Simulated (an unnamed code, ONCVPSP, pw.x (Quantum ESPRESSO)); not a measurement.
pw.x on bcc Mo: one setting changed

Potential: optimised norm-conserving Vanderbilt (ONCV), ONCVPSP 4.0.1.1 (patched build), PBE; core [Ar] 3d10, reference 4s2 4p6 4d5 5s1; waves: 4s+5s: rc 1.80 bohr, ncon 4, nbas 7, qcut 5.5 1/bohr, 2 projectors; 4p: rc 1.70 bohr, ncon 5, nbas 8, qcut 7.6 1/bohr, 2 projectors, debl 2.7 Ha; 4d: rc 1.75 bohr, ncon 4, nbas 7, qcut 5.4 1/bohr, 2 projectors, debl 4 Ha; local part: polynomial inside 1.60 bohr (lpopt 5, dvloc0 4 Ha); core correction: none.

The reference run (k-mesh 15³, cutoffs 125/500 Ry, Fermi–Dirac 0.01 Ry, mixing_beta 0.4, conv_thr 1e-9, no spin) gives 1.28 GPa at 15.802 Å³/atom, where all-electron LAPW gives -0.00 GPa. This run, with its own iteration cap, changes electron_maxstep to 6, a wrong or extreme entry chosen on purpose.

```
&control
  calculation='scf', prefix='x', pseudo_dir='./', outdir='./tmp', tstress=.true., disk_io='none'
/
&system
  ibrav=0, nat=1, ntyp=1, ecutwfc=125, ecutrho=500, nbnd=15,
  occupations='smearing', smearing='fd', degauss=0.01
/
&electrons
  conv_thr=1e-09, mixing_beta=0.4, electron_maxstep=6
/
ATOMIC_SPECIES
Mo 1.0 Mo.UPF
CELL_PARAMETERS angstrom
  -1.58082582 1.58082582 1.58082582
  1.58082582 -1.58082582 1.58082582
  1.58082582 1.58082582 -1.58082582
ATOMIC_POSITIONS crystal
Mo 0.0000 0.0000 0.0000
K_POINTS automatic
15 15 15 0 0 0
```

```bash
pw.x < Mo.scf.in > Mo.scf.out
```

How does the run end?

It does not reach self-consistency within its iteration cap.

```
Message from routine setup:
     using ibrav=0 with symmetry is DISCOURAGED, use correct ibrav instead
     lattice parameter (alat)  =       5.1742  a.u.
     unit-cell volume          =     106.6372 (a.u.)^3
     number of electrons       =        14.00
     number of Kohn-Sham states=           15
     kinetic-energy cutoff     =     125.0000  Ry
     charge density cutoff     =     500.0000  Ry
     scf convergence threshold =      1.0E-09
     Exchange-correlation= PBE
     number of k points=   120  Fermi-Dirac smearing, width (Ry)=  0.0100
     iteration #  1     ecut=   125.00 Ry     beta= 0.40
     total energy              =    -137.00805796 Ry
     estimated scf accuracy    <       0.12747544 Ry
     iteration #  2     ecut=   125.00 Ry     beta= 0.40
     total energy              =    -137.01519602 Ry
     estimated scf accuracy    <       0.01273388 Ry
     iteration #  3     ecut=   125.00 Ry     beta= 0.40
     total energy              =    -137.01664023 Ry
     estimated scf accuracy    <       0.00107267 Ry
     iteration #  4     ecut=   125.00 Ry     beta= 0.40
     total energy              =    -137.01668560 Ry
     estimated scf accuracy    <       0.00003669 Ry
     iteration #  5     ecut=   125.00 Ry     beta= 0.40
     total energy              =    -137.01668894 Ry
     estimated scf accuracy    <       0.00000265 Ry
     iteration #  6     ecut=   125.00 Ry     beta= 0.40
     total energy              =    -137.01668949 Ry
     estimated scf accuracy    <       0.00000008 Ry
     convergence NOT achieved after   6 iterations: stopping
     Message from routine punch:
     Nothing written, as per user request (disk_io='none')
```

The run took about 81 s on one core of a shared host (Neoverse-N1, 64 threads, 124 GiB, load 58).

The version of Quantum ESPRESSO was 7.5.
